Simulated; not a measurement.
## Charge transition levels of I started on a N site in zincblende BN

Supercell of 128 atoms (a = 10.199 Å, b = 10.199 Å, c = 10.199 Å, α = 60.00°, β = 60.00°, γ = 60.00°), the single k point (¼, ¼, ¼) without its symmetry partners, the program with PAW and plane waves, without spin–orbit coupling. Each charge state was relaxed with PBEsol; where several starts ran, each row takes the lowest. The valence top and gap of the host come from its small cell on a dense mesh, with the band extrema sought between the mesh points, lined up by the mean potential. Energies hold the monopole and alignment terms (assumed dielectric constant 7.1) and put the Fermi level at the host's valence top.

PBEsol (host gap 4.30 eV):

```csv
charge,energy less that of q = +2 (eV),moment (μB),nearest atoms to the placed atom or the middle of the vacant sites (Å)
+2,0.000,0 (no spin),"B 1.97, B 1.97, B 1.97, B 1.97"
+1,3.130,1.0,"B 1.99, B 1.99, B 1.99, B 2.00"
0,6.763,0 (no spin),"B 2.00, B 2.02, B 2.02, B 2.03"
```

Problem. Where do the PBEsol transition levels lie? A level (q/q′) is [E(q′) − E(q)]/(q − q′).

Solution. Among the charges computed, from the valence top: (+2/+1) at 3.13 eV; (+1/0) at 3.63 eV.

The alignment term reaches 0.67 eV here, and the levels are uncertain by a good part of that.

Iodine on the nitrogen site acts as a double donor, with both levels high in the computed gap. The +2 state is the lowest of those computed over most of the gap, so the defect would compensate holes in p-type material. Electron counting explains this: iodine brings two more valence electrons than nitrogen, and losing both restores the host's electron count. The moment of 1.0 μB at +1 fits a single electron left in the donor state.

The B–I distances lengthen slightly as electrons are added, which suggests that this state has I–B antibonding character. Even so, the contacts stay shorter than ordinary B–I bonds, a sign that the stiff lattice compresses the oversized atom. The host gap of 4.30 eV is well below the measured one, probably because a semilocal functional lacks the derivative discontinuity, so the donor depths below the conduction band are not settled. Nor do the levels show whether iodine would enter this site in appreciable amounts, which depends on its formation energy against competing sites.

Timing: 7 of the runs behind this (inputs of 2 to 128 atoms) needed 0.5 to 50 s of wall time each (median 12 s), on 2 to 8 threads of Arm Neoverse V2 (where recorded), plus one NVIDIA GB300 GPU for 4 of the runs. Of these: PBEsol relaxation (128 atoms), 12 s on one NVIDIA GB300 GPU, with 8 threads; PBEsol single point (4 runs, 2 to 128 atoms), 0.5 to 50 s each on 2 to 8 threads, plus one NVIDIA GB300 GPU for one of the runs. Launch command of the longest: `dft run in.yaml --threads 2 --pin off --max-ram 4750MiB --runs-dir r --events-out ev --progress --plain`. The times give a sense of scale, and aren't a controlled comparison. Some machines were shared with other jobs. The program was a development build.
